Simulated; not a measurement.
Structures of TlGe₃: which is lowest?

Plane-wave DFT with scalar-relativistic PAW potentials, cutoff 420 eV, Γ-centred meshes chosen by cell and gap, Gaussian smearing with energies taken to zero width. Every cell was relaxed (cell and atoms) in a run of its own, within the symmetry of its start. Functional: PBE.

Relaxed structures (starts from databases or built by putting these elements on another compound's sites):
A. Pm-3m, 4 atoms in the computed cell, a = 4.469 Å; sites (symmetry × multiplicity) Tl m-3m × 1, Ge 4/mm.m × 3; start: built
B. Pm-3n, 8 atoms in the computed cell, a = 5.665 Å; sites (symmetry × multiplicity) Tl m-3. × 2, Ge -4m.2 × 6; start: built

Problem. Rank them by energy. Could pressure change the order?

Solution.
| structure | group | E − E(lowest) (meV/atom) | V (Å³/atom) | gap on mesh (eV) |
| --- | --- | --- | --- | --- |
| A | Pm-3m | 0.0 | 22.32 | 0.00 |
| B | Pm-3n | 59 | 22.72 | 0.00 |

A is lowest, 59 meV/atom under B. The lowest is also the densest of these, so pressure wouldn't bring one of the others in at first order. Other structures may lie lower than all of these, and vibrations aren't counted.

Spin-orbit coupling is left out, which matters for the bands of heavy elements. For Tl, Pb and Bi spin-orbit coupling shifts energies too.

Cost: of two timed runs behind this (PBE cell relaxation; inputs of 4 to 8 atoms), the shorter took 36 s of wall time and the longer 2 min, on one thread of Arm Neoverse V1. Launch command: `dft run input.yaml --threads 1 --pin off --max-ram 2560MiB --backend cpu --events-out ev --progress --plain --runs-dir out`. The hosts were shared, so the times are rough. The program was a development build.
